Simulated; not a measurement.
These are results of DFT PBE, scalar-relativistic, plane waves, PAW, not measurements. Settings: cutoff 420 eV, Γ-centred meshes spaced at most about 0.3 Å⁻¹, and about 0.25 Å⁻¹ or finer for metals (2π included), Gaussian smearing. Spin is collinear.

Each guess is relaxed in cell and atoms at zero pressure, on a coarse mesh first where it starts far from rest and then on a converged one. The steps can't lower the symmetry of the start, but it can rise. Energies are static (0 K, no zero-point motion).

Two unrelaxed guesses for GdSbTe₃:

A. (collinear spin from parallel moments)

```yaml
crystal:
  lattice:
    - [4.94927, 0.00000, 0.00000]
    - [0.00000, 4.94927, 0.00000]
    - [0.00000, 0.00000, 6.26258]
  atoms:
    - { symbol: Gd, position: [0.00000, 0.00000, 0.00000] }
    - { symbol: Sb, position: [0.50000, 0.50000, 0.66200] }
    - { symbol: Te, position: [0.50000, 0.50000, 0.10590] }
    - { symbol: Te, position: [0.00000, 0.50000, 0.50000] }
    - { symbol: Te, position: [0.50000, 0.00000, 0.50000] }
```

B. (collinear spin from parallel moments)

```yaml
crystal:
  lattice:
    - [5.29211, 0.00000, 0.00000]
    - [0.00000, 5.29211, 0.00000]
    - [0.00000, 0.00000, 5.29211]
  atoms:
    - { symbol: Gd, position: [0.00000, 0.00000, 0.00000] }
    - { symbol: Sb, position: [0.50000, 0.50000, 0.50000] }
    - { symbol: Te, position: [0.00000, 0.50000, 0.50000] }
    - { symbol: Te, position: [0.50000, 0.50000, 0.00000] }
    - { symbol: Te, position: [0.50000, 0.00000, 0.50000] }
```

Problem. Do they relax into the same structure? If not, which is lower?

Solution. No. A ends lower, by 0.36 eV/atom. A: P4mm at 30.7 Å³/atom → P4mm at 41.0 Å³/atom; B: Pm-3m at 29.6 Å³/atom → Pm-3m (cubic perovskite type) at 37.0 Å³/atom. Counting Te atoms around Gd and Sb (those within 1.25 times the shortest such distance or 1.15 times the sum of covalent radii; the shortest distance is added where it is long for a bond), the end of A has Gd 4, Sb 5 and the end of B has Gd 12 from 4.0 Å, Sb 6. End of A. Conventional cell: a = 5.352 Å, c = 7.150 Å. Gd is surrounded by 4 Te at 3.12 Å; around Sb lie 5 Te at 2.87–2.99 Å; Te on a site of symmetry 4mm has 1 Sb at 2.87 Å; 1 more site not described. End of B. Conventional cell: a = 5.698 Å. Gd has 12 Te at 4.03 Å; Sb is surrounded by 6 Te at 2.85 Å; around Te lie 2 Sb at 2.85 Å, 4 Gd at 4.03 Å and 8 Te at 4.03 Å.

Ends held by symmetry can be saddle points. Spin–orbit coupling, which can matter for Sb and Te, is left out. In such compounds of Gd a zero gap at this level may well be an artefact, since no Hubbard U is applied. The magnetic state reached may not be the lowest. Some types were kept out of the candidates beforehand, so the set may lack a known form.
